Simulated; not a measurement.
The cell is MoS₂ as a 2H monolayer; cell and atoms were relaxed with r2SCAN. The sheet's in-plane cell has a = 3.184 Å, b = 3.184 Å (γ = 120.0°), and its outermost atoms lie 3.10 Å apart along the normal. Around Mo lie 6 S at 2.41 Å; around S lie 3 Mo at 2.41 Å.

```
CELL_PARAMETERS angstrom
3.18388 0.00000 0.00000
-1.59194 2.75732 0.00000
0.00000 0.00000 30.57252
ATOMIC_POSITIONS crystal
Mo 0.33333 0.66667 0.29438
S 0.66667 0.33333 0.34516
S 0.66667 0.33333 0.24360
```
Periodic in the plane only; c spans the vacuum.

4 runs of a plane-wave code on this cell differ in the functional (and in the settings that go with it). Levels are in eV from each run's valence top; v1 is the last filled band, c1 the first empty one.

Run A, mean stress 0.0 N/m (compression positive):
```tsv
point	v4	v3	v2	v1	c1	c2
Γ	-1.91	-1.71	-1.71	0.00	2.88	2.88
M	-3.43	-2.02	-1.17	-0.70	2.31	2.84
K	-3.79	-3.06	-2.32	-0.09	1.67	3.26
```

Run B, mean stress +0.6 N/m (compression positive):
```tsv
point	v4	v3	v2	v1	c1	c2
Γ	-3.80	-2.76	-2.76	-0.97	8.10	8.10
M	-5.38	-3.88	-2.47	-1.82	7.74	8.05
K	-6.35	-5.06	-4.30	0.00	5.54	9.15
```

Run C, mean stress -4.2 N/m (compression positive):
```tsv
point	v4	v3	v2	v1	c1	c2
Γ	-1.76	-1.57	-1.57	0.00	2.73	2.73
M	-3.22	-1.83	-1.00	-0.65	2.19	2.71
K	-3.54	-2.88	-2.11	-0.07	1.59	3.03
```

Run D, mean stress -2.5 N/m (compression positive):
```tsv
point	v4	v3	v2	v1	c1	c2
Γ	-2.06	-1.74	-1.74	0.00	3.51	3.51
M	-3.63	-2.19	-1.22	-0.78	2.88	3.45
K	-4.12	-3.28	-2.52	-0.01	2.11	3.91
```

Q: Match the runs to LDA, r2SCAN, HSE06, Hartree-Fock.

A: A is r2SCAN, B is Hartree-Fock, C is LDA, D is HSE06. In order of the gap: LDA 1.59, r2SCAN 1.67, HSE06 2.11, Hartree-Fock 5.54 eV. The stress vanishes for r2SCAN, which relaxed the cell.

(Simulation; spin polarisation is off.)

Spin-orbit coupling is left out.

The stress of a hybrid is loosely converged in these runs.

The meshes of the hybrids are coarse, so their gaps aren't converged to the digits shown.

Cost: 7 timed runs behind this (inputs of 3 atoms) needed 3.2 to 71 s of wall time each (median 18 s), on 4 threads of Arm Neoverse V2. For example: LDA single point, 3.2 s; r2SCAN single point, 9.3 s; r2SCAN relaxation, 25 s; HSE06 single point, 53 s. Launch command: `dft run input.yaml --threads 4 --pin off --max-ram 7372MiB --backend cpu --events-out ev --progress --plain --runs-dir out`. Each time covers all that its run computed. The hosts were shared, so the times are rough. The program was a development build.
